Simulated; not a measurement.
An ordered 8-atom cell of AlGa3P4 on the zincblende lattice (P-43m), relaxed with r2SCAN in a plane-wave code: space group P-43m (No. 215), cubic; conventional cell a = 5.459 Å, 20.33 Å³ an atom. Al has 4 P at 2.36 Å; P has 1 Al at 2.36 Å and 3 Ga at 2.36 Å; Ga has 4 P at 2.36 Å. The primitive cell holds 8 atoms in 162.67 Å³. Non-magnetic throughout. Whether this structure exists isn't addressed.

Computed values: Without spin-orbit coupling PBE's valence top is a threefold level at Γ and the gap is 1.615 eV; with it the level splits into four states above two, Δ₀ = 0.079 eV apart. HSE06 (4×4×4) gives a least gap of 2.29 eV, with the direct gap within 0.05 eV of it. r2SCAN's ε∞ is 8.84.

(1) What is the density?

(2) If the centre of gravity stays and the conduction band doesn't move, what gap follows with spin-orbit coupling?

(3) At what wavelength does absorption set in by HSE06, excitons left aside?

(4) What refractive index and reflectivity at normal incidence follow, below the gap and above the phonons?

## Answers

(1) The cell holds 1 Al, 4 P, 3 Ga: M = 1×26.982 + 4×30.974 + 3×69.723 = 360.05 u in V = 162.67 Å³. ρ = 1.66054 × M/V = 1.66054 × 360.05/162.67 = 3.675 g/cm³, for the static r2SCAN lattice.

(2) The fourfold level rises by Δ₀/3 = 0.026 eV and the twofold one falls by 2Δ₀/3, so E_g ≈ 1.615 − 0.026 = 1.589 eV. The PBE+SOC run gives 1.588 eV, -0.001 eV from the estimate.

(3) λ = 1239.84 eV nm/E: 541 nm for the least gap. The direct edge lies in the visible range.

(4) n = √8.84 = 2.973; R = ((n − 1)/(n + 1))² = (1.973/3.973)² = 24.7 % a face.

Only the levels marked +SOC include spin-orbit coupling.

The meshes of the hybrids are coarse, so their gaps aren't converged to the digits shown.

Run times: 6 timed runs behind this (inputs of 8 atoms) needed 2.3 to 42 s of wall time each (median 6.4 s), on 4 threads of AMD EPYC 9R45 (Zen 5). Of these: PBE band structure, 2.3 s; PBE relaxation, 3.5 s; r2SCAN relaxation, 5.3 s; HSE06 single point, 42 s. Launch command: `dft run input.yaml --threads 4 --pin off --max-ram 6451MiB --backend cpu --events-out ev --progress --plain --runs-dir out`. Each time covers all that its run computed. The hosts were shared, so the times are rough. The program was a development build.
